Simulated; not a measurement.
Cd₂HgSe₃: stable or not

It was reached by relaxing an invented guess, and it needn't be the stable form of this composition.

Level of theory: DFT PBE, scalar-relativistic, plane waves, PAW. The final run on the 6-atom cell used 420 eV, a Γ-centred 12×12×4 mesh, 0.10 eV smearing and no spin polarisation.

```
Cd Hg Se
1.0
     4.39897    0.00000    0.00000
    -2.19949    3.80962    0.00000
     0.00000    0.00000   10.75757
Cd Hg Se
2 1 3
Direct
  0.00000 0.00000 0.00148
  0.66667 0.33333 0.33303
  0.33333 0.66667 0.66613
  0.66667 0.33333 0.08312
  0.33333 0.66667 0.41445
  0.00000 0.00000 0.75179
```

Formation energies are uncorrected and refer to the elements' standard structures at the same level. The references include crystalline Hg.

Q: These tests were run: energy against the elements; random kick, then relaxation without symmetry; phonons on a 2×2×1 q mesh. What do they show?

A:

| test | result |
| --- | --- |
| energy against the elements | −0.49 eV/atom |
| random kick, then relaxation without symmetry | returns |
| phonons on a 2×2×1 q mesh | no imaginary mode on the mesh, but the interpolation dips to 11i cm⁻¹ between its points |

It fails none of these tests outright. Other phases of the system weren't compared here, so this isn't yet thermodynamic stability. Undecided within the accuracy: phonons on a 2×2×1 q mesh.

These runs have no spin–orbit coupling, which can matter for Hg. The reference form of Se is held partly by dispersion forces, which this level lacks. The kick test ran on a coarse mesh. The run for the phonons used a 12×12×4 k mesh and Fermi–Dirac smearing of 0.15 eV.

Wall times, where recorded: PBE single point (6 atoms), 5.9 s; PBE cell relaxation (6 atoms), 63 s; PBE phonon run, 31 min. They ran on 4 threads of Arm Neoverse V1. Launch command: `dft run input.yaml --threads 4 --pin off --max-ram 8192MiB --backend cpu --events-out ev --progress --plain --runs-dir out`. Each time covers all that its run computed. The hosts were shared with other jobs. The program was a development build.
